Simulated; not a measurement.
An ordered 4-atom cell of ZnSnP2 on the zincblende lattice (P-4m2), relaxed with r2SCAN, was run in a PAW code under altered settings. All numbers are computed, without spin polarisation but where a row says otherwise.

```xyz
4
Lattice="4.0052 0.0000 0.0000 0.0000 4.0052 0.0000 0.0000 0.0000 5.6300" Properties=species:S:1:pos:R:3 pbc="T T T"
Zn    0.0000    0.0000    0.0000
P     0.0000    2.0026    1.2776
Sn    2.0026    2.0026    2.8150
P     2.0026    0.0000    4.3524
```

The base run's other keys:
```yaml
kpoints:
  mp_grid: { grid: [4, 4, 2] }
hamiltonian:
  xc: hse06
scf:
  occupations: { method: fixed }
  n_extra_bands: 5
```

It takes 18 iterations with 1763 plane waves at 420 eV and 12 k points, and leaves a mean stress of +0.53 GPa. The gap over this mesh is 1.315 eV. It ran on 4 threads of Arm Neoverse N1, on a shared host.

Outcomes, with energy and stress as changes against the base:
```tsv
setting	outcome	ΔF (meV/atom)	Δ mean stress (GPa)	gap on the mesh (eV)	iterations	wall time
PBE hybrid, exx coeff 0.1, omega 0.2078 1/Å	converged	–	+0.9	0.848	14	22 s
PBE hybrid, exx coeff 0.35, omega 0.2078 1/Å	converged	–	-0.6	1.646	19	29 s
scf.occupations: methfessel_paxton 0.05	converged	0.0	0.0	1.315	18	25 s
scf.mixing.preconditioner: kerker	converged	0.0	0.0	1.315	19	26 s
```
A dash marks a value that wasn't obtained or can't be compared. Stress is positive in compression. The base took 25 s. The base's mesh is coarse for a hybrid, so its own values aren't converged.

- PBE hybrid, exx coeff 0.1, omega 0.2078 1/Å. That is 10 % exact exchange, screened with ω = 0.2078 1/Å, against HSE06's 25 % screened at 0.208 1/Å. The mean stress moves by +0.9 GPa and the gap on the mesh by -0.468 eV (to 0.848). Totals of different functionals aren't comparable.
- PBE hybrid, exx coeff 0.35, omega 0.2078 1/Å. That is 35 % exact exchange, screened with ω = 0.2078 1/Å, against HSE06's 25 % screened at 0.208 1/Å. The mean stress moves by -0.6 GPa and the gap on the mesh by +0.331 eV (to 1.646). Totals of different functionals aren't comparable.

Within 1 meV an atom, 0.1 GPa and 0.005 eV of the base stay: scf.occupations: methfessel_paxton 0.05; scf.mixing.preconditioner: kerker.

Spin-orbit coupling is left out, which matters wherever the heavy atoms make up the band edges.

The stress of a hybrid is loosely converged in these runs.

The meshes of the hybrids are coarse, so their gaps aren't converged to the digits shown.
